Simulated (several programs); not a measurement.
**Many methods on one cell: LaBi (honeycomb monolayer)**

A free-standing honeycomb monolayer of LaBi, relaxed with r2SCAN in the unnamed code, was computed with several methods. The sheet's in-plane cell has a = 5.394 Å, b = 5.394 Å (γ = 120.0°), and its outermost atoms lie 0.00 Å apart along the normal. Around La lie 3 Bi at 3.11 Å; around Bi lie 3 La at 3.11 Å. The calculation is spin-unpolarised, and the structure need not be a phase that has been made.

```
La Bi
1.0
     5.39407    0.00000    0.00000
    -2.69703    4.67140    0.00000
     0.00000    0.00000   24.60000
La Bi
1 1
Direct
  0.33333 0.66667 0.33327
  0.66667 0.33333 0.33339
```
Two periodic directions, a and b.

Gaps and times are for a single point on this cell. Times are rough, from shared hosts (AMD EPYC 7R13 Processor; Arm Neoverse V2; NVIDIA H100 80GB HBM3), and each method has its own mesh and cell size. A dagger marks a closed or tiny gap in a crystal that DFT finds insulating: a failure of the method or a wrong SCF state. PM6 (MOPAC), PM7 (MOPAC), GFN1-xTB (tblite) treat a cluster of cells at its zone centre, which samples few k points: where these miss a band edge, the gap comes out too large for that reason alone. Gaps from k meshes are read at a limited set of points (mesh, symmetry points, PBE's band edges), so each method's own least gap may be somewhat smaller. xTB and the PM methods were fitted mostly to molecules, and can miss a solid's gap by electronvolts. Times of the plane-wave ladder aren't listed, since it ran on unlike processors and cards. d marks a direct gap, i an indirect one (no mark: not told apart), a dash a value that wasn't computed or didn't pass its checks.

```
                              method              kind  gap (eV)  atoms computed  processor time
                         PM6 (MOPAC)    semi-empirical      4.54         cluster               –
                   GFN1-xTB (tblite)     tight binding     0.00†         cluster               –
                         PM7 (MOPAC)    semi-empirical      4.65         cluster               –
light PBE (260 eV and a coarse mesh)  light plane-wave    1.26 i               2           3.1 s
                                 LDA         semilocal    1.17 i               2               –
                                 PBE         semilocal    1.26 i               2               –
                             PBE+SOC         semilocal    1.01 i               2               –
                              r2SCAN         semilocal    1.66 i               2               –
                                PBE0            hybrid    2.61 i               2               –
                        Hartree-Fock    exact exchange    6.05 d               2               –
                               HSE06            hybrid    1.93 i               2               –
                             r2SCANh            hybrid    2.14 i               2               –
                           HSE06+SOC            hybrid    1.65 i               2               –
```

Against HSE06 (1.93 eV) and with closed or daggered gaps left aside, the nearest gap at the points sampled is that of r2SCANh (+0.21 eV) and the farthest that of Hartree-Fock (+4.12 eV). HSE06 is only a yardstick of convenience, and nearness to it can be luck.

Runs without a result: GFN2-xTB (tblite) (single point), GLLB-SC (GPAW) (single point), PBE/single zeta (GPAW) (single point).

Only the rows marked +SOC include spin-orbit coupling.
